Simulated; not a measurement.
In2GaN3, ordered on the zincblende lattice (P3m1) with 6 atoms a cell, relaxed with r2SCAN. The symmetry is P3m1 (No. 156, trigonal); a = 3.415 Å, c = 8.423 Å in the conventional setting, 14.18 Å³ an atom. Ga has 4 N at 1.92–2.06 Å; In has 4 N at 2.13–2.18 Å; In has 4 N at 2.12–2.15 Å; N has 3 Ga at 2.06 Å and 1 In at 2.18 Å; N has 4 In at 2.13–2.15 Å; N has 1 Ga at 1.92 Å and 3 In at 2.12 Å.

```
Ga In N
1.0
     3.41543    0.00000    0.00000
    -1.70772    2.95785    0.00000
     0.00000    0.00000    8.42252
Ga In N
1 2 3
Direct
  0.00000 0.00000 0.00307
  0.66667 0.33333 0.67582
  0.33333 0.66667 0.32528
  0.66667 0.33333 0.93424
  0.33333 0.66667 0.58025
  0.00000 0.00000 0.23134
```

3 runs of the program on this cell differ in the functional (and in the settings that go with it). Levels are in eV from each run's valence top; v1 is the last filled band, c1 the first empty one.

Run A, mean stress -1.1 GPa (compression positive):
```
point     v4     v3     v2     v1    c1    c2
    Γ  -0.60  -0.21   0.00   0.00  0.93  4.01
    M  -2.39  -2.13  -1.53  -1.30  3.83  5.44
    K  -3.95  -2.03  -1.89  -1.62  5.83  6.04
    A  -0.39  -0.39  -0.16  -0.16  2.60  2.90
    L  -2.59  -2.05  -1.11  -0.94  4.42  4.74
    H  -3.37  -2.53  -2.33  -2.16  6.26  6.71
```

Run B, mean stress 0.0 GPa (compression positive):
```
point     v4     v3     v2     v1    c1    c2
    Γ  -0.56  -0.22   0.00   0.00  0.25  3.21
    M  -2.28  -2.01  -1.45  -1.21  3.20  4.63
    K  -3.70  -1.92  -1.80  -1.52  5.15  5.32
    A  -0.37  -0.37  -0.14  -0.14  1.92  2.18
    L  -2.48  -1.92  -1.05  -0.89  3.65  4.06
    H  -3.15  -2.40  -2.21  -2.04  5.54  5.97
```

Run C, mean stress +4.5 GPa (compression positive):
```
point     v4     v3     v2     v1    c1    c2
    Γ  -0.54  -0.24  -0.02   0.00  0.00  2.80
    M  -2.25  -1.98  -1.40  -1.18  2.84  4.19
    K  -3.63  -1.87  -1.76  -1.48  4.74  4.88
    A  -0.36  -0.36  -0.14  -0.14  1.62  1.87
    L  -2.40  -1.87  -1.02  -0.86  3.23  3.67
    H  -3.11  -2.34  -2.16  -2.00  5.11  5.54
```

Question: Match the runs to PBE, r2SCAN, HSE06.

Answer: A is HSE06, B is r2SCAN, C is PBE. In order of the gap: PBE 0, r2SCAN 0.25, HSE06 0.93 eV. The stress vanishes for r2SCAN, which relaxed the cell.

(Calculated; spin-unpolarised; the phase may be known or hypothetical.)

Spin-orbit coupling is left out, which matters wherever the heavy atoms make up the band edges.

The program warns that its thresholds are loose for a hybrid's stress.

The meshes of the hybrids are coarse, so their gaps aren't converged to the digits shown.

Wall-clock times with 6 atoms in the input: PBE band structure, 6 s; r2SCAN single point, 12 s; PBE relaxation, 38 s; r2SCAN relaxation, 42 s; HSE06 single point, 46 s. They ran on 4 threads of Arm Neoverse V2. Launch command: `dft run input.yaml --threads 4 --pin off --max-ram 6451MiB --backend cpu --events-out ev --progress --plain --runs-dir out`. Each time covers all that its run computed. The hosts were shared with other jobs. The program was a development build.
